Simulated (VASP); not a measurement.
# Settings for Ru: relaxation of the cell

Ru, P-1 (no. 2), 2 atoms in the cell. PBE, relaxation of the cell; PAW potentials Ru_pv (PBE set). VASP 6.6.1.

Wanted: cell lengths a, b, c within 0.2 %; volume within 0.4 %.

Cell lengths a, b, c: deviations are given in % of the longest one.

The series start from Relaxations run in a row: 2; Cutoff ENCUT (eV): 350; Force threshold EDIFFG (eV/Å): -0.01; Relaxation method: conjugate gradient, POTIM 0.5; Precision mode: Accurate. Each series keeps the choices made before it, and each single choice may use up half of a tolerance. Times cover all steps of a run.

## Relaxations run in a row

| Relaxations run in a row | Cell lengths a, b, c, largest deviation against the largest value | Volume (Å³/atom) | Time (s) |
|---|---|---|---|
| 1 | 0.024 % | 13.68 | 117 |
| 2 | 0 % | 13.68 | 165 |
| 3 (reference) | 0 % | 13.68 | 152 |

Chosen: 1, the loosest value from which every tighter one stays within half of the tolerance.

## Cutoff ENCUT (eV)

| Cutoff ENCUT (eV) | Cell lengths a, b, c, largest deviation against the largest value | Volume (Å³/atom) | Time (s) |
|---|---|---|---|
| 200 | 3 % | 12.52 | 116 |
| 250 | 0.24 % | 13.66 | 65 |
| 300 | 0.12 % | 13.7 | 80 |
| 350 | 0.16 % | 13.68 | 117 |
| 400 | 0.057 % | 13.73 | 130 |
| 450 | 0.0016 % | 13.75 | 151 |
| 500 (reference) | 0 % | 13.75 | 171 |

Chosen: 400.

## Force threshold EDIFFG (eV/Å)

| Force threshold EDIFFG (eV/Å) | Cell lengths a, b, c, largest deviation against the largest value | Volume (Å³/atom) | Time (s) |
|---|---|---|---|
| -0.05 | 0.027 % | 13.73 | 120 |
| -0.02 | 0.027 % | 13.73 | 122 |
| -0.01 | 0.0081 % | 13.73 | 130 |
| -0.005 | 0.0081 % | 13.73 | 127 |
| -0.002 (reference) | 0 % | 13.73 | 141 |

Chosen: -0.05.

The chosen run and the next tighter one took the same steps, so the threshold itself isn't tested here.

## Relaxation method

| Relaxation method | Cell lengths a, b, c, largest deviation against the largest value | Volume (Å³/atom) | Time (s) |
|---|---|---|---|
| conjugate gradient, POTIM 0.5 | 0 % | 13.73 | 120 |
| conjugate gradient, POTIM 0.2 | 0.056 % | 13.75 | 85 |
| conjugate gradient, POTIM 1.0 | 0.0056 % | 13.73 | 134 |
| quasi-Newton, POTIM 0.5 | 0.083 % | 13.75 | 81 |
| quasi-Newton, POTIM 0.5, at least 5 electronic steps | 0.083 % | 13.75 | 76 |
| velocity quench, POTIM 0.1 | 0.046 % | 13.71 | 484 |

Chosen: quasi-Newton, POTIM 0.5, at least 5 electronic steps, the fastest of those that stay within half of the tolerance.

## Precision mode

| Precision mode | Cell lengths a, b, c, largest deviation against the largest value | Volume (Å³/atom) | Time (s) |
|---|---|---|---|
| Accurate | 0 % | 13.75 | 76 |
| Normal | 0.0007 % | 13.75 | 59 |
| High | 0.0032 % | 13.75 | 90 |

Chosen: Normal; it saves 17.3 s of 76.

## All choices together

| Input | Cell lengths a, b, c, largest deviation against the largest value | Volume (Å³/atom) | Time (s) |
|---|---|---|---|
| EDIFF and PREC left to the program (naive) | 0.17 % | 13.68 | 94 |
| chosen settings | 0.027 % | 13.75 | 59 |
| reference settings throughout | 0 % | 13.76 | 242 |

The tolerance is met.

Values of the reference run: Cell lengths a, b, c: 2.718, 2.718, 4.302 Å.

## The input

INCAR.step1:
```
SYSTEM = Ru
PREC = Normal
ENCUT = 400
EDIFF = 1E-7
ISMEAR = 1
SIGMA = 0.1
LREAL = .FALSE.
LASPH = .TRUE.
NELM = 100
ALGO = Normal
LWAVE = .FALSE.
LCHARG = .FALSE.
IBRION = 1
NSW = 60
ISIF = 3
EDIFFG = -0.05
POTIM = 0.5
KPAR = 8
NELMIN = 5
```

INCAR.step2, as INCAR.step1 but for:
```
- IBRION = 1
- NSW = 60
- ISIF = 3
- EDIFFG = -0.05
- POTIM = 0.5
- NELMIN = 5
+ NSW = 0
+ ISIF = 2
```

KPOINTS:
```
k-points
0
Gamma
  12 12 7
```

POSCAR.step1:
```
Ru
1.0
    2.7703090000     -0.0079710000     -0.0034190000
   -1.3920580000      2.4191930000      0.0164390000
   -0.0054100000      0.0269150000      4.3849800000
Ru
2
Direct
    0.6769110000      0.3327140000      0.7495310000
    0.3230890000      0.6672860000      0.2504690000
```

POSCAR.step2:
```
Ru
1.0
    2.7166318578      0.0003522436     -0.0000719251
   -1.3580069686      2.3525670500      0.0003508011
   -0.0000795353      0.0006803874      4.3012851212
Ru
2
Direct
    0.6672390855      0.3333435257      0.7500092246
    0.3327609145      0.6666564743      0.2499907754
```

Commands (each step's output is kept before the next begins):
```
cat potpaw_PBE.64/Ru_pv/POTCAR > POTCAR
cp INCAR.step1 INCAR
cp POSCAR.step1 POSCAR
mpirun -np 8 vasp_std > vasp.out
cp CONTCAR POSCAR
cp INCAR.step2 INCAR
cp POSCAR.step2 POSCAR
mpirun -np 8 vasp_std > vasp.out
```

Limits: the start was distorted on purpose (volume up by 6 %, random strain, atoms moved at random), so the space group given is the start's and not the crystal's.

The chosen input took VASP 6.6.1 59 s on 8 cores (Intel Xeon 6975P-C (Granite Rapids)), a shared host.

## An input that fails: cell relaxed at a low cutoff (with PREC = Low)

It runs to its end, but against the unchanged starting input it is off by 4.6 % in the cell lengths a, b, c, 14 % in the volume.

Changes against the starting input:
```
(all steps)
- PREC = Accurate
- ENCUT = 350
+ PREC = Low
+ ENCUT = 200
(POSCAR.step3)
-    2.7120077845     -0.0000199537     -0.0001052763
-   -1.3560043124      2.3487673709      0.0002809903
-   -0.0001041478      0.0003749156      4.2937048842
+    2.5692960703     -0.0009864228     -0.0005174282
+   -1.2854818218      2.2288853461      0.0030165267
+   -0.0007189528      0.0048690140      4.0952413581
-    0.6666921161      0.3333287445      0.7500028132
-    0.3333078839      0.6666712555      0.2499971868
+    0.6664673887      0.3331565782      0.7499951371
+    0.3335326113      0.6668434218      0.2500048629
```
